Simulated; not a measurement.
# Two states of MnS

```xyz
4
Lattice="2.8914 2.8914 0.0000 -2.8914 2.8914 0.0000 0.0000 0.0000 5.7827" Properties=species:S:1:pos:R:3 pbc="T T T"
Mn    0.0000    0.0000    0.0000
Mn    0.0000    2.8914    2.8914
S     1.4457    1.4457    1.4457
S    -1.4457    1.4457    4.3370
```

Single point with PBE. Cutoff 420 eV, PAW datasets, 6×6×4 Γ-centred k mesh, gaussian filling (width 0.1 eV).

State A: Mn1 up, Mn2 up (collinear spin). State B: Mn1 up, Mn2 down (collinear spin).

Q: Compare the two self-consistent states.

A: State B is lower by 97.3 meV an atom at zero smearing.

| state | free energy (meV/atom) | largest moment in a small sphere (μB) | net moment (μB/cell) | gap on mesh (eV) | pressure (GPa) | largest force (eV/Å) |
| --- | --- | --- | --- | --- | --- | --- |
| A | 97.3 | 4.30 | 10.00 | 0.30 | -3.6 | 0.00 |
| B | 0.0 | 4.14 | 0.00 | 1.67 | -6.6 | 0.00 |

Origin: a known structure type with other elements, at an estimated volume, so it need not be a known compound.

Time and hardware: of two timed runs behind this (inputs of 4 atoms), the shorter took 45 s of wall time and the longer 66 s, on one thread of Intel Xeon Platinum 8488C (Sapphire Rapids). The hosts were shared with other jobs. The program was a development build.
